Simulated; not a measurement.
**Li$_{3}$In$_{2}$: a scan of SCF settings**

Li$_{3}$In$_{2}$ is taken as a thin unrelaxed slab with vacuum, 10 atoms in the cell.

```
CELL_PARAMETERS angstrom
5.53867 0.00000 0.00000
0.04131 4.69518 0.00000
0.00000 0.00000 18.16965
ATOMIC_POSITIONS crystal
Li 0.96142 0.03417 0.02485
Li 0.60484 0.53822 0.20556
Li 0.93293 0.07240 0.16703
Li 0.54127 0.57127 0.35950
Li 0.68992 0.54909 0.06496
Li 0.35581 0.99413 0.24706
In 0.14555 0.62242 0.12871
In 0.77938 0.03900 0.32022
In 0.42058 0.00898 0.08688
In 0.08656 0.52192 0.29647
```

Numbers behind element symbols give the atom's place in this list.

These are results of DFT, r2SCAN, PAW, plane waves, scalar-relativistic (development build ahead of 0.2.0), not measurements.

```yaml
Plane-wave_cutoff: 500 eV
k-point_mesh: 5×5×1 (Γ-centred)
Occupations: Gaussian smearing, 0.1 eV
Spin: off
```

The starting density is a sum of atomic densities corrected by a trained network, so it is already close to self-consistency.

Command:
```sh
dft run input.yaml --threads 2 --pin off --max-ram 5120MiB --backend cpu --events-out ev --progress --plain --runs-dir out
```

Machine: 2 threads of Arm Neoverse V2 (shared host).

One run per row. The search for lower states is off throughout, and rows that name a mixer don't switch to direct minimisation unless they say so. “A, then B” is a new run with the settings A changed by B. Counts include iterations that the program adds to test a close or to solve more bands, and some failed runs stop two short of their limit.

```tsv
settings	iteration limit	outcome	wall time (s)	result against the default run
default SCF settings	default	converged in 8 iterations	60	reference
direct minimisation	150	converged in 8 iterations	190	the same free energy
one k-point (Gamma), no switch to direct minimisation	60	converged in 15 iterations	36	free energy shifted by +430 meV/atom, forces change by up to 2.175 eV/Å
fixed occupations	60	converged in 9 iterations	59	free energy shifted by +30.2 meV/atom, zero-width estimate shifted by +29.3 meV/atom, but the bands overlap, so whole fillings don't suit this cell, forces change by up to 0.205 eV/Å
Methfessel–Paxton smearing, width 1.2 eV	60	converged in 8 iterations	46	free energy shifted by -2.4 meV/atom, zero-width estimate shifted by -3.7 meV/atom, forces change by up to 0.092 eV/Å
Anderson, β 1.0, history 8, no preconditioner	60	converged in 11 iterations	60	the same free energy
linear mixing, β 1.0, Kerker	60	not converged after 60 iterations	210	slow
linear mixing, β 1.0, Kerker, then β lowered to 0.25	60	not converged after 60 iterations	200	slow
linear mixing, β 1.0, Kerker, then mixing history raised to 8	60	converged in 15 iterations	66	the same free energy
linear mixing, β 1.0, Kerker, then iteration limit raised to 200	200	converged in 72 iterations	240	the same free energy
1 band beyond the filled ones	60	converged in 8 iterations	39	the same free energy
cold smearing, width 0.3 eV	60	converged in 8 iterations	30	free energy shifted by +1.7 meV/atom, zero-width estimate shifted by +0.5 meV/atom, forces change by up to 0.070 eV/Å
```

With the default settings (MSR1 mixing, preconditioner LDOS) the run converges, without spin polarisation. At the default threshold and band count the same state takes 8 iterations at best (“default SCF settings”) and 72 at worst (“linear mixing, β 1.0, Kerker, then iteration limit raised to 200”). 2 of 12 runs gave no result.
